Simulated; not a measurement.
Computed with an electronic-structure code, DFT PBE, scalar-relativistic, plane waves, PAW. Settings: cutoff 420 eV, Γ-centred meshes spaced at most about 0.3 Å⁻¹, and about 0.25 Å⁻¹ or finer for metals (2π included), Gaussian smearing. No spin polarisation.

All energies are static (0 K, no zero-point motion).

Two relaxed structures of TaIr2PtAu3:

A.

```
CELL_PARAMETERS angstrom
3.91464 0.00000 0.00000
0.00000 3.91464 0.00000
0.00000 0.00000 8.19301
ATOMIC_POSITIONS crystal
Ta 0.50000 0.50000 0.68960
Ir 0.50000 0.00000 0.48969
Ir 0.00000 0.50000 0.48969
Pt 0.50000 0.50000 0.22914
Au 0.50000 0.00000 0.95378
Au 0.00000 0.50000 0.95378
Au 0.00000 0.00000 0.23309
```

B.

```
CELL_PARAMETERS angstrom
3.60392 0.00000 0.00000
0.00000 3.60392 0.00000
0.00000 0.00000 9.58177
ATOMIC_POSITIONS crystal
Ta 0.50000 0.50000 0.54143
Ir 0.00000 0.00000 0.67075
Ir 0.00000 0.00000 0.94443
Pt 0.00000 0.00000 0.39677
Au 0.50000 0.00000 0.16678
Au 0.00000 0.50000 0.16678
Au 0.50000 0.50000 0.82937
```

**Question.** Which would you expect to be lower, and how large is the difference?

**Answer.** A is lower, by 195 meV/atom. A has space group P4mm (No. 99), 17.9 Å³/atom and no gap on its mesh; B has space group P4mm (No. 99), 17.8 Å³/atom and no gap. Counting all near atoms (those within 1.25 times the shortest distance at each site; a plus sign parts nearer from farther groups; a slash parts the counts of unlike sites), A has Ta 4+4, Ir 10, Pt 12, Au 10/12 and B has Ta 9, Ir 9/10, Pt 9, Au 8/9. Even the lower one lies +0.06 eV/atom against the reference forms of the elements (uncorrected), so neither is stable at this level. Both come from invented guesses. The lowest form computed isn't among them: it has space group P4mm (No. 99), 17.9 Å³/atom and lies 28 meV/atom below the best shown.

Spin–orbit coupling, which can matter for Au, Ir, Pt and Ta, is left out. Cells relaxed within their symmetry can be saddle points. Some candidate types were left out of the draw beforehand, so a known form may be missing.
